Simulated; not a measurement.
The calculation used an electronic-structure code, DFT PBE, scalar-relativistic, plane waves, PAW. Several structures of NaTe were relaxed, and the powder pattern of one of them was computed from 10° to 70° in 2θ (λ = 1.5406 Å; lines under 1 % are left out).

Cu Kα1 powder pattern (kinematic, no thermal factors).
2θ (°) (relative intensity): 24.28 (86), 28.10 (100), 40.16 (76), 47.49 (42), 49.74 (27), 58.10 (12), 63.90 (18), 65.77 (34)

Question: Which structure gives it?
A.

Space group Fd-3m:1 (No. 227). a = 7.842 Å, b = 7.842 Å, c = 7.842 Å, α = 90.00°, β = 90.00°, γ = 90.00°
| atom | site | symmetry | x | y | z |
| --- | --- | --- | --- | --- | --- |
| Na | 8b | -43m | 0.0000 | 0.0000 | 0.5000 |
| Te | 8a | -43m | 0.5000 | 0.0000 | 0.5000 |

B.

Space group Fm-3m (No. 225). a = 6.345 Å, b = 6.345 Å, c = 6.345 Å, α = 90.00°, β = 90.00°, γ = 90.00°
| atom | site | symmetry | x | y | z |
| --- | --- | --- | --- | --- | --- |
| Na | 4a | m-3m | 0.0000 | 0.0000 | 0.0000 |
| Te | 4b | m-3m | 0.5000 | 0.0000 | 0.0000 |

C.

Space group Immm (No. 71). a = 3.172 Å, b = 5.697 Å, c = 6.525 Å, α = 90.00°, β = 90.00°, γ = 90.00°
```tsv
atom	site	symmetry	x	y	z
Na	2c	mmm	0.5000	0.5000	0.0000
Te	2a	mmm	0.0000	0.0000	0.0000
```

Answer: B. Its strongest line, at 2θ = 28.10°, has d = λ/(2 sin θ) = 3.173 Å and is the (2 0 0) reflection of the conventional Fm-3m cell with a = 6.345 Å. The others have their strongest lines at 32.3° (A); 20.7° (C).

The cells needn't be stable.
